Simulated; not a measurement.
Input

```yaml
crystal:
  lattice:
    - [2.5325630064, 0.0, 0.0]
    - [-1.2662815032, 2.1932639002, 0.0]
    - [0.0, 0.0, 4.0831687881]
  atoms:
    - { symbol: Co, position: [0.3333333333, 0.6666666667, 0.25], spin: 1.677, spin_axis: [0, 0, 1] }
    - { symbol: Co, position: [0.6666666667, 0.3333333333, 0.75], spin: 1.677, spin_axis: [0, 0, 1] }
hamiltonian:
  xc: blyp
  pseudopotentials:
    kind: paw_fr
    paw:
      Co: "pseudopotentials/Co.paw"
basis:
  ecutwfc: 420
  fft_grid_basis: typed
kpoints:
  mp_grid: { grid: [14, 14, 8], shift: [0, 0, 0] }
magnetization:
  noncollinear: true
  spin_orbit: true
scf:
  occupations: { method: fermi_dirac, width: 0.05 }
```

Terminal output

```
Engine: dft, aarch64-unknown-linux-gnu
Pseudopotentials: kind: paw_fr
Pseudopotential: Co, paw_fr, valence charge 17, recommended cutoff 420 eV (normal) 
Functional definition: BLYP
  parameter beta = 0.0042
  parameter a = 0.04918
  parameter b = 0.132
  parameter c = 0.2533
  parameter d = 0.349
  exchange = b88_x(beta = beta)
  correlation = lyp_c(a = a, b = b, c = c, d = d)
Crystal: 2 atoms, lattice volume = 22.680 Å³
Basis set: ecut = 420 eV, 451 PW (Γ), exchange–correlation on 36×36×60 points (8 copies of the dense FFT grid, shifted against one another)
Bands: 42, of which v1, the nominal top of the filled ones, is band 34 counted from 1 (33 counted from 0)
Symmetry: 12 space group operations + 12 with time reversal
Magnetic group: BNS 194.270 (UNI 1500), of the structure as read, at distance tolerance 2.8e-5 Å
k-points: 120 of 1568 (time reversal used)
Projection manifold: j_resolved (fully-relativistic pseudo-atomic orbitals)
Non-local potential: Co, projectors of the file, l = 0: 3, l = 1: 4, l = 2: 6, l = 3: 2
PAW form: soft (Blöchl's): semilocal exchange-correlation on the pseudo side does not see the compensation charge
PAW frozen core: Co, regenerated for the run's functional, and the local potential with it (the file was generated under x = pbe(κ = 0.804, μ = 0.2195149727645171), c = pbe(β = 0.06672455060314922))
PAW one-centre angular grid: Co, 590 points (default); XC on its mesh's 2649 points in the sphere
Initial density: superposition of atomic densities (chi_scale 0.1, normalization cell)
Starting moments: Σ|m| = 3.354 μB on 2 of 2 sites
Initial wavefunctions: pseudopotential atomic-orbital guess
Functional: x = b88, c = lyp
iter 1 solved again at ethr=5.40e-5 eV; its pass at ethr=3.10e-3 eV (dr2=1.84e-2 eV) is discarded
SCF iter   1: F=—  HF=-10268.892810 eV  |F-HF|=—  |Δ(HF+E_count)|=         —  Δρ=6.46e-2  dr2=1.68e-2  dr2_m=2.17e-1  ethr=5.40e-5  |M|=3.09e0 ∫|m|=3.19e0 μB  |m|>n=0.0e0 m-floor=0.0e0 τ_xc=1.4e-32  β_m=1.00  ⟨swp⟩=1.6  Hψ=31592  notcnv=0
SCF iter   2: F=—  HF=-10268.910031 eV  |F-HF|=—  |Δ(HF+E_count)|=   1.72e-2  Δρ=1.62e-2  dr2=1.18e-2  dr2_m=1.37e-2  ethr=4.95e-5  |M|=3.08e0 ∫|m|=3.31e0 μB  |m|>n=0.0e0 m-floor=0.0e0 τ_xc=1.0e-4  β_m=1.00  ⟨swp⟩=2.9  Hψ=10681  notcnv=0  defer=5
SCF iter   3: F=—  HF=-10268.943933 eV  |F-HF|=—  |Δ(HF+E_count)|=   3.39e-2  Δρ=6.25e-3  dr2=4.30e-3  dr2_m=2.03e-3  ethr=3.47e-5  |M|=3.09e0 ∫|m|=3.36e0 μB  |m|>n=0.0e0 m-floor=0.0e0 τ_xc=2.2e-4  β_m=1.00  ⟨swp⟩=2.0  Hψ=9910  notcnv=0  defer=17
SCF iter   4: F=—  HF=-10268.981009 eV  |F-HF|=—  |Δ(HF+E_count)|=   3.71e-2  Δρ=5.43e-3  dr2=3.13e-3  dr2_m=8.20e-4  ethr=1.26e-5  |M|=3.11e0 ∫|m|=3.39e0 μB  |m|>n=0.0e0 m-floor=0.0e0 τ_xc=1.7e-4  β_m=1.00  ⟨swp⟩=2.0  Hψ=10018  notcnv=0  defer=18
SCF iter   5: F=—  HF=-10269.003323 eV  |F-HF|=—  |Δ(HF+E_count)|=   2.23e-2  Δρ=3.97e-3  dr2=1.47e-3  dr2_m=6.51e-4  ethr=9.21e-6  |M|=3.12e0 ∫|m|=3.41e0 μB  |m|>n=0.0e0 m-floor=0.0e0 τ_xc=2.7e-4  β_m=1.00  ⟨swp⟩=2.0  Hψ=6102  notcnv=0  defer=18
SCF iter   6: F=—  HF=-10269.013937 eV  |F-HF|=—  |Δ(HF+E_count)|=   1.06e-2  Δρ=2.85e-3  dr2=8.01e-5  dr2_m=4.22e-4  ethr=4.32e-6  |M|=3.14e0 ∫|m|=3.43e0 μB  |m|>n=0.0e0 m-floor=0.0e0 τ_xc=3.7e-4  β_m=1.00  ⟨swp⟩=2.0  Hψ=9172  notcnv=0  defer=18
SCF iter   7: F=—  HF=-10269.021344 eV  |F-HF|=—  |Δ(HF+E_count)|=   7.41e-3  Δρ=2.20e-3  dr2=1.65e-4  dr2_m=2.53e-4  ethr=2.36e-7  |M|=3.15e0 ∫|m|=3.44e0 μB  |m|>n=0.0e0 m-floor=0.0e0 τ_xc=3.2e-4  β_m=1.00  ⟨swp⟩=2.0  Hψ=9240  notcnv=0  defer=18
SCF iter   8: F=—  HF=-10269.025957 eV  |F-HF|=—  |Δ(HF+E_count)|=   4.61e-3  Δρ=1.82e-3  dr2=1.65e-4  dr2_m=1.72e-4  ethr=2.36e-7  |M|=3.16e0 ∫|m|=3.46e0 μB  |m|>n=0.0e0 m-floor=0.0e0 τ_xc=3.2e-4  β_m=1.00  ⟨swp⟩=2.0  Hψ=9182  notcnv=0  defer=18
SCF iter   9: F=—  HF=-10269.028470 eV  |F-HF|=—  |Δ(HF+E_count)|=   2.51e-3  Δρ=1.41e-3  dr2=8.82e-6  dr2_m=1.03e-4  ethr=2.36e-7  |M|=3.16e0 ∫|m|=3.47e0 μB  |m|>n=0.0e0 m-floor=0.0e0 τ_xc=4.1e-4  β_m=1.00  ⟨swp⟩=2.0  Hψ=9051  notcnv=0  defer=18
SCF iter  10: F=—  HF=-10269.030019 eV  |F-HF|=—  |Δ(HF+E_count)|=   1.55e-3  Δρ=1.17e-3  dr2=5.63e-7  dr2_m=7.10e-5  ethr=2.60e-8  |M|=3.17e0 ∫|m|=3.47e0 μB  |m|>n=0.0e0 m-floor=0.0e0 τ_xc=3.0e-4  β_m=0.30  ⟨swp⟩=2.0  Hψ=9169  notcnv=0  defer=18
Mixer restart at iter 10: flushing history
spin-set hold released at iteration 10 (site moments contracting): the magnetisation degrees of freedom join the quasi-Newton model from the next iteration; the mixer history was flushed
SCF iter  11: F=—  HF=-10269.031133 eV  |F-HF|=—  |Δ(HF+E_count)|=   1.11e-3  Δρ=1.70e-3  dr2=3.05e-7  dr2_m=1.50e-4  ethr=1.66e-9  |M|=3.17e0 ∫|m|=3.48e0 μB  |m|>n=0.0e0 m-floor=0.0e0 τ_xc=2.6e-4  β_m=0.55  ⟨swp⟩=3.0  Hψ=12714  notcnv=0  defer=18
SCF iter  12: F=—  HF=-10269.032409 eV  |F-HF|=—  |Δ(HF+E_count)|=   1.28e-3  Δρ=1.73e-3  dr2=7.74e-6  dr2_m=1.55e-4  ethr=8.97e-10  |M|=3.19e0 ∫|m|=3.50e0 μB  |m|>n=0.0e0 m-floor=0.0e0 τ_xc=2.5e-4  β_m=0.82  ⟨swp⟩=3.6  Hψ=13976  notcnv=0  defer=18
SCF iter  13: F=—  HF=-10269.032540 eV  |F-HF|=—  |Δ(HF+E_count)|=   1.31e-4  Δρ=1.97e-3  dr2=4.72e-4  dr2_m=2.47e-6  ethr=8.97e-10  |M|=3.20e0 ∫|m|=3.51e0 μB  |m|>n=0.0e0 m-floor=0.0e0 τ_xc=3.6e-4  β_m=0.53  ⟨swp⟩=4.0  Hψ=14704  notcnv=0  defer=18
SCF iter  14: F=—  HF=-10269.032439 eV  |F-HF|=—  |Δ(HF+E_count)|=   1.01e-4  Δρ=8.46e-5  dr2=4.49e-7  dr2_m=3.73e-7  ethr=8.97e-10  |M|=3.20e0 ∫|m|=3.51e0 μB  |m|>n=0.0e0 m-floor=0.0e0 τ_xc=3.6e-4  β_m=0.60  ⟨swp⟩=3.7  Hψ=14145  notcnv=0  defer=18
iter 15 did not close the SCF: its close was put off for a magnetic moment that had not settled (scf_convergence_deferred on its scf_iter line)
SCF iter  15: F=-10269.032439 eV  HF=-10269.032439 eV  |F-HF|=2.71e-8  |Δ(HF+E_count)|=   1.38e-7  Δρ=2.98e-5  dr2=3.18e-9  dr2_m=4.71e-8  ethr=2.94e-10  |M|=3.20e0 ∫|m|=3.51e0 μB  |m|>n=0.0e0 m-floor=0.0e0 τ_xc=4.1e-4  β_m=0.80  ⟨swp⟩=2.0  Hψ=14592  notcnv=0
SCF iter  16: F=-10269.032439 eV  HF=-10269.032439 eV  |F-HF|=4.73e-11  |Δ(HF+E_count)|=   3.27e-8  Δρ=2.67e-6  dr2=2.79e-10  dr2_m=4.02e-10  ethr=9.36e-12  |M|=3.20e0 ∫|m|=3.51e0 μB  |m|>n=0.0e0 m-floor=0.0e0 τ_xc=4.1e-4  ⟨swp⟩=1.0  Hψ=14671  notcnv=0
SCF 1 converged in 16 iterations: F = -10269.032439 eV  dr2 = 2.79e-10
SCF converged after 16 iterations
Stability not checked: this state was not tested for a lower state beside it, because this non-collinear magnet's GGA is evaluated by the locally collinear projection, under which the energy is not smooth in the magnetisation (locally_collinear_gga; see scf.lower_state_search)
Magnetization: |M| = 3.1979 μB,  M = (+0.0000, -0.0000, +3.1979) μB
Absolute magnetization: 3.5098 μB (∫|m|, with the PAW one-centre terms)
  site 0: m = (-0.0000, +0.0000, +1.6704) μB, |m| = 1.6704 μB  (R = 1.04 Å)
  site 1: m = (+0.0000, +0.0000, +1.6704) μB, |m| = 1.6704 μB  (R = 1.04 Å)
Free energy (F): -10269.032439 eV
Harris-Foulkes:  -10269.032439 eV  (|F-HF|=4.73e-11)
Internal energy: -10269.015320 eV  (E = F + TS)
E sigma→0 (E₀):  -10269.023880 eV
Entropy (-TS):   -0.017119 eV (-8.559 meV/atom)
Fermi energy:    18.161604 eV
--- Per-component energies (eV) ---
  E_band       = -500.964232
  E_kinetic    = 906.441805
  E_local      = -5800.562562  (includes V_loc(G=0)·N_el)
  E_nonlocal   = 907.996687
  E_hartree    = 2434.165677
  E_xc         = -314.077738
  E_vxc        = -403.901247  (∫ρ·V_xc dr)
  E_paw        = -3053.405935  (= ΣΔE_a)
  E_vpaw       = -979.270830  (= ΣTr[D̂ρ^β])
  E_aug_tail   = 0.000140  (compensation charges beyond the density's cutoff)
  E_ewald      = -5349.586757
  E_core_change = 0.013363  (= ΣΔE_core)
  E_smearing   = -0.017119  (= −TS)
  E_closure    = 0.000000  (closes the sum)
  Σ components = -10269.032439   (vs F -10269.032439, Δ=0.00e0)
```

Time and hardware: the run behind this (2 atoms in its input) took 29 s (wall time) on 4 threads (processor not recorded). The program was a development build.
